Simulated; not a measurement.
Computed with DFT PBE, scalar-relativistic, plane waves, PAW. All cells share a 420 eV cutoff and Γ-centred k meshes spaced at most about 0.3 Å⁻¹ (about 0.25 or finer for metals, 2π included). No spin polarisation.

All energies are static (0 K, no zero-point motion).

Problem. Order these relaxed structures of Zr3SiO by energy, lowest first, with the energy over the lowest of them.
A.

```cif
data_structure
_symmetry_space_group_name_H-M 'P4mm'
_symmetry_Int_Tables_number 99
_cell_length_a 4.3612
_cell_length_b 4.3612
_cell_length_c 6.6750
_cell_angle_alpha 90.000
_cell_angle_beta 90.000
_cell_angle_gamma 90.000
_cell_volume 126.96
loop_
_atom_site_label
_atom_site_type_symbol
_atom_site_symmetry_multiplicity
_atom_site_Wyckoff_symbol
_atom_site_fract_x
_atom_site_fract_y
_atom_site_fract_z
_atom_site_occupancy
Zr1 Zr 2 c 0.00000 0.50000 0.89456 1
Zr2 Zr 1 a 0.00000 0.00000 0.53684 1
Si1 Si 1 a 0.00000 0.00000 0.14018 1
O1 O 1 b 0.50000 0.50000 0.89386 1
```

B.

```cif
data_structure
_symmetry_space_group_name_H-M 'P4/mmm'
_symmetry_Int_Tables_number 123
_cell_length_a 3.0584
_cell_length_b 3.0584
_cell_length_c 10.1855
_cell_angle_alpha 90.000
_cell_angle_beta 90.000
_cell_angle_gamma 90.000
_cell_volume 95.27
loop_
_atom_site_label
_atom_site_type_symbol
_atom_site_symmetry_multiplicity
_atom_site_Wyckoff_symbol
_atom_site_fract_x
_atom_site_fract_y
_atom_site_fract_z
_atom_site_occupancy
Zr1 Zr 1 a 0.00000 0.00000 0.00000 1
Zr2 Zr 2 g 0.00000 0.00000 0.32419 1
Si1 Si 1 d 0.50000 0.50000 0.50000 1
O1 O 1 c 0.50000 0.50000 0.00000 1
```

Solution. B (0 meV/atom), A (372 meV/atom). Forms: B P4/mmm; A P4mm. Counting Si or Zr atoms around O (for each partner element, those within 1.25 times its shortest distance or 1.15 times the sum of covalent radii, where it is the nearest in units of that sum or under 1.3): B has O 4; A has O 4. Both come from invented guesses. The lowest form computed isn't among them: it has the antiperovskite type, space group Pm-3m (No. 221), 17.0 Å³/atom and lies 283 meV/atom below the best shown.

Cells relaxed within their symmetry can be saddle points. Some structure types and database cells were kept out of the candidates from the start, so a known form may be missing.
